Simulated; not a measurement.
## Li started midway between two neighbours in rocksalt PbTe, 65 atoms, charge +1

These are results of an electronic-structure code, DFT, PBEsol, PAW, plane waves, not measurements.

Command:

```sh
dft run in.yaml --threads 8 --pin off --max-ram 118750MiB --runs-dir r --events-out ev --progress --plain --backend cuda --devices 0, --max-vram 170GiB
```

The input less its lattice and atoms:

```yaml
crystal:
  symmetry: { detect: false }
kpoints:
  mp_grid: { grid: [1, 1, 1], shift: [0.25, 0.25, 0.25] }
hamiltonian:
  xc: pbesol
total_charge: 1
scf:
  occupations: { method: fermi_dirac, width: 0.01 }
relax:
  f_tol: 0.03
  max_steps: 80
  escape_saddle: false
  adjacent_minimum: "off"
output:
  forces: true
  eigenvalues: true
  populations: true
  charged_corrections: { epsilon: 400 }
```

Start:

```xyz
65
Lattice="12.8800 0.0000 0.0000 0.0000 12.8800 0.0000 0.0000 0.0000 12.8800" Properties=species:S:1:pos:R:3 pbc="T T T"
Te    3.2314    0.0048   12.8719
Te    3.2439    0.0129    6.4662
Te    3.2263    6.4450   12.8762
Te    2.3435    6.4353    6.4007
Te    9.6966   12.8611    0.0096
Te    9.6310    0.0200    6.4259
Te    9.6419    6.4124   12.8697
Te    9.6478    6.4693    6.4137
Te   12.8784    3.2273    0.0139
Te    0.0076    3.1995    6.4581
Te    0.0216    9.6456   12.8744
Te    0.0028    9.6856    6.4242
Te    6.4209    3.2541    0.0222
Te    6.4301    3.2262    6.4280
Te    6.4516    9.6534   12.8698
Te    6.4524    9.6819    6.4447
Te   12.8782    0.0050    3.2140
Te   12.8678   12.8564    9.6436
Te    0.0102    6.4380    3.1857
Te   12.8566    6.4799    9.6383
Te    6.3981   12.8599    3.1976
Te    6.4505   12.8771    9.6646
Te    6.4407    6.4514    3.2340
Te    6.4704    6.4439    9.6612
Te    3.1884    3.2079    3.2018
Te    3.2245    3.2024    9.6415
Te    3.2140    9.6646    3.2296
Te    3.2247    9.6612    9.6440
Te    9.6882    3.2358    3.2589
Te    9.6638    3.1879    9.6448
Te    9.6852    9.6578    3.2334
Te    9.6790    9.6556    9.6725
Pb    0.0149   12.8568    0.0360
Pb   12.8718   12.8733    6.4832
Pb   12.8307    6.4284    0.0147
Pb    0.0055    6.4530    6.4371
Pb    6.4505   12.8649    0.0014
Pb    6.4451   12.8439    6.4433
Pb    6.4335    6.4080   12.8709
Pb    7.3234    6.4370    6.3737
Pb    3.2131    3.2004   12.8658
Pb    3.2257    3.2180    6.4086
Pb    3.1897    9.6710    0.0198
Pb    3.2267    9.6712    6.4542
Pb    9.6406    3.2295    0.0332
Pb    9.6594    3.2225    6.4494
Pb    9.6586    9.6681    0.0122
Pb    9.6450    9.6388    6.4422
Pb    3.2223   12.8585    3.2270
Pb    3.2115    0.0018    9.6416
Pb    3.2220    6.4339    3.2333
Pb    3.2194    6.4116    9.6520
Pb    9.6466    0.0084    3.2222
Pb    9.6339    0.0048    9.6720
Pb    9.6382    6.3953    3.2204
Pb    9.6695    6.4267    9.6472
Pb   12.8565    3.1771    3.2047
Pb    0.0134    3.2467    9.6630
Pb   12.8733    9.6478    3.1991
Pb   12.8722    9.6634    9.6630
Pb    6.4553    3.2095    3.2093
Pb    6.4468    3.2101    9.6725
Pb    6.4429    9.6698    3.2093
Pb    6.4068    9.6316    9.6640
Li    4.8428    6.4470    6.4275
```

Steps:

| step | energy less the first (eV) | largest force component (eV/Å) |
| --- | --- | --- |
| start | 0.000 | 9.271 |
| 1 | -2.949 | 1.242 |
| 2 | -3.189 | 0.297 |
| 3 | -3.315 | 0.529 |
| 4 | -3.477 | 0.759 |
| 5 | -3.686 | 0.816 |
| 6 | -3.932 | 0.686 |
| 7 | -4.215 | 0.632 |
| 8 | -4.483 | 0.658 |
| 9 | -4.712 | 0.604 |
| 10 | -4.908 | 0.482 |
| 11 | -5.075 | 0.380 |
| 12 | -5.211 | 0.273 |
| 13 | -5.293 | 0.201 |
| 14 | -5.362 | 0.027 |
| 15 | -5.362 | 0.027 |
| 16 | -5.364 | 0.034 |
| 17 | -5.366 | 0.010 |

A structure on the way, about -3.19 eV from the start:

```
Te Pb Li
1.0
    12.88000    0.00000    0.00000
     0.00000   12.88000    0.00000
     0.00000    0.00000   12.88000
Te Pb Li
32 32 1
Direct
  0.24983 0.00009 0.99956
  0.24971 0.99993 0.50037
  0.24937 0.50017 0.99940
  0.21192 0.49896 0.49780
  0.75029 0.99946 0.00009
  0.74868 0.00045 0.49933
  0.74905 0.49921 0.99885
  0.77132 0.50079 0.49790
  0.99924 0.25026 0.00013
  0.99848 0.24952 0.50036
  0.00015 0.74948 0.99988
  0.99808 0.75167 0.49950
  0.49894 0.25099 0.00010
  0.49871 0.25312 0.49925
  0.49997 0.74967 0.99982
  0.49878 0.74706 0.50002
  0.99936 0.00005 0.24988
  0.99925 0.99943 0.74942
  0.99845 0.50001 0.24938
  0.99700 0.50085 0.75065
  0.49845 0.99933 0.24968
  0.49983 0.00016 0.75000
  0.49891 0.50011 0.25272
  0.49873 0.50027 0.74586
  0.24818 0.24963 0.24959
  0.24918 0.24996 0.74905
  0.24890 0.74954 0.25029
  0.24943 0.74977 0.74902
  0.74952 0.25019 0.25058
  0.74921 0.24964 0.74872
  0.74959 0.74919 0.25057
  0.74960 0.74967 0.74989
  0.99967 0.99891 0.00211
  0.99901 0.00016 0.50274
  0.99755 0.49910 0.00225
  0.99511 0.50154 0.50221
  0.49938 0.99821 0.00009
  0.50023 0.99811 0.50059
  0.49900 0.49818 0.99842
  0.56280 0.49891 0.49564
  0.24880 0.24863 0.99962
  0.24845 0.24731 0.49839
  0.24775 0.75036 0.00089
  0.24747 0.75311 0.50070
  0.74891 0.25025 0.00045
  0.75069 0.24566 0.50026
  0.74880 0.75141 0.00012
  0.74991 0.75301 0.50003
  0.24977 0.99877 0.24945
  0.24880 0.00005 0.74925
  0.24762 0.49907 0.24821
  0.24740 0.49878 0.75322
  0.74957 0.99904 0.24968
  0.74856 0.00049 0.75090
  0.74974 0.49751 0.24555
  0.75023 0.50001 0.75304
  0.99867 0.24750 0.24865
  0.99985 0.25066 0.74991
  0.99845 0.74929 0.24919
  0.99834 0.75055 0.75048
  0.49926 0.24839 0.24851
  0.49959 0.24886 0.75039
  0.49903 0.75096 0.24851
  0.49742 0.74925 0.75110
  0.38572 0.50132 0.50312
```

End:

```xyz
65
Lattice="12.8800 0.0000 0.0000 0.0000 12.8800 0.0000 0.0000 0.0000 12.8800" Properties=species:S:1:pos:R:3 pbc="T T T"
Te    3.2220   12.8349   12.8385
Te    3.2014    0.0123    6.4011
Te    3.2025    6.3974    0.0146
Te    3.2354    6.4313    6.4344
Te    9.6580   12.8534   12.8581
Te    9.6393   12.8347    6.4222
Te    9.6402    6.4174   12.8389
Te    9.6974    6.3972    6.4018
Te   12.8735    3.1890   12.8535
Te    0.0081    3.2034    6.4160
Te    0.0058    9.6266   12.8435
Te   12.8294    9.6403    6.4078
Te    6.4309    3.2002   12.8439
Te    6.4445    3.1442    6.4084
Te    6.4416    9.6362    0.0200
Te    6.4116    9.6074    6.4363
Te   12.8733   12.8491    3.1934
Te    0.0062   12.8397    9.6310
Te    0.0083    6.4116    3.2072
Te   12.8293    6.4039    9.6441
Te    6.4307   12.8394    3.2047
Te    6.4419    0.0178    9.6412
Te    6.4447    6.4034    3.1468
Te    6.4113    6.4334    9.6103
Te    3.2154    3.2043    3.2079
Te    3.2079    3.1441    9.6446
Te    3.2071    9.6410    3.1465
Te    3.2382    9.6072    9.6102
Te    9.6529    3.1891    3.1938
Te    9.6439    3.2010    9.6313
Te    9.6435    9.6267    3.2053
Te    9.7033    9.6369    9.6416
Pb    0.0071   12.8572   12.8570
Pb   12.8568   12.8775    6.4083
Pb   12.8579    6.4083   12.8773
Pb    0.0345    6.4224    6.4221
Pb    6.4542   12.8767   12.8770
Pb    6.4324   12.8126    6.4173
Pb    6.4335    6.4170   12.8119
Pb    6.5841    6.2625    6.2622
Pb    3.2180    3.1677   12.8775
Pb    3.2318    3.2261    6.4225
Pb    3.2280    9.6230   12.8126
Pb    3.0708    9.7759    6.2621
Pb    9.6670    3.1972   12.8573
Pb    9.6870    3.1673    6.4085
Pb    9.6870    9.6445   12.8774
Pb    9.6221    9.6234    6.4179
Pb    3.2179   12.8782    3.1671
Pb    3.2283   12.8137    9.6223
Pb    3.2317    6.4232    3.2249
Pb    3.0701    6.2619    9.7759
Pb    9.6668   12.8572    3.1973
Pb    9.6874   12.8772    9.6447
Pb    9.6872    6.4085    3.1673
Pb    9.6221    6.4177    9.6235
Pb   12.8793    3.1902    3.1901
Pb   12.8605    3.1714    9.6369
Pb   12.8600    9.6368    3.1710
Pb    0.0441    9.6297    9.6292
Pb    6.4456    3.1712    3.1714
Pb    6.4386    3.2359    9.6298
Pb    6.4380    9.6296    3.2352
Pb    6.5955    9.7871    9.7868
Li    4.8309    8.0247    8.0269
```

Self-consistency was reached.

Time: 21 s of wall time on one NVIDIA GB200 with 8 processor threads, on a host shared with other runs; peak host memory 2.2 GiB.

Question: How much energy did the relaxation gain, and which atom moved most?

Answer: 5.37 eV in 17 steps, from a start with small random displacements (neighbours that lie too close to an added atom are first pushed off); atom 65 (Li) moved 2.25 Å, the median atom 0.06 Å (drift of the whole cell removed).

The one k point has no symmetry partners, which can distort the end along one axis.
